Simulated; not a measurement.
# ScTe: the cost of one run

Computed with the Python package of the program. The levels of theory stand in the script.

The COD entry's cell or inner coordinates are ideal or old and differ from later refinements, so a difference from it is no clean test against experiment.

### Step 1. Starting point

The structure is hexagonal, space group P6_3/mmc (No. 194). The conventional cell has a = 4.122 Å, b = 4.122 Å, c = 6.735 Å, α = 90.00°, β = 90.00°, γ = 120.00°. Around Sc (site symmetry -3m) lie 6 Te at 2.92 Å. Te (site symmetry -6m2) is surrounded by 6 Sc at 2.92 Å.

Input file scte.xyz:

```xyz
4
Lattice="4.122 0.0 0.0 -2.061 3.56975671 0.0 0.0 0.0 6.735" Properties=species:S:1:pos:R:3 pbc="T T T"
Sc    0.00000000    0.00000000    0.00000000
Sc    0.00000000    0.00000000    3.36750000
Te   -0.00000000    2.37983781    1.68375000
Te    2.06100000    1.18991890    5.05125000
```

### Step 2. The script

run_terms.py

```python
"""Taking single terms out of the free energy of ScTe."""

import warnings

import dft

params = {
    "filling": "gaussian",
    "smearing_width": 0.1,
    "kgrid": (6, 6, 3),
}

warnings.simplefilter("ignore", dft.DeckWarning)

crystal = dft.Crystal.from_extxyz("scte.xyz")

calculation = crystal.calculation()
calculation = calculation.occupations(params["filling"], width=params["smearing_width"]).kpoints(*params["kgrid"])
with_term = calculation.functional("pbesol", dispersion="d3bjatm").basis(420).cutoff_correction(570).run(threads=1).report
without = calculation.functional("pbesol").basis(420).run(threads=1).report
finer = calculation.functional("pbesol").basis(570).run(threads=1).report
removed = dft.free_energy_without(with_term, dft.EnergyTerm.DISPERSION)
print(f"dispersion term            {with_term['components']['e_disp']:.5f} eV")
print(f"F less dispersion          {removed:.5f} eV, run without it {without['free_energy_ev']:.5f} eV")
print(f"F less smearing term       {dft.free_energy_without(without, dft.EnergyTerm.SMEARING):.5f} eV")
print(f"estimated gain to 570 eV   {with_term['cutoff_correction']['energy_ev']:.5f} eV, found {finer['free_energy_ev'] - without['free_energy_ev']:.5f} eV")
```

### Step 3. The calls as engine input

The engine receives this input (first run):

```yaml
crystal:
  lattice:
    - [4.122, 0.0, 0.0]
    - [-2.061, 3.56975671, 0.0]
    - [0.0, 0.0, 6.735]
  atoms:
    - { symbol: Sc, position: [0.0, 0.0, 0.0] }
    - { symbol: Sc, position: [0.0, 0.0, 0.5] }
    - { symbol: Te, position: [0.33333333380021857, 0.6666666676004371, 0.25] }
    - { symbol: Te, position: [0.6666666661997814, 0.33333333239956286, 0.7499999999999999] }
basis:
  ecutwfc: 420.0
kpoints:
  mp_grid:
    grid: [6, 6, 3]
hamiltonian:
  xc: pbesol
  dispersion: d3bjatm
scf:
  occupations:
    method: gaussian
    width: 0.1
output:
  cutoff_correction: 570.0
```

### Step 4. The run

The run is started by

```sh
$ python run_terms.py
```

**Question.** How long does this script take on 1 thread of Arm Neoverse V1, shared host, and how much memory does it need?

About 12 s, with a peak of 0.46 GiB.
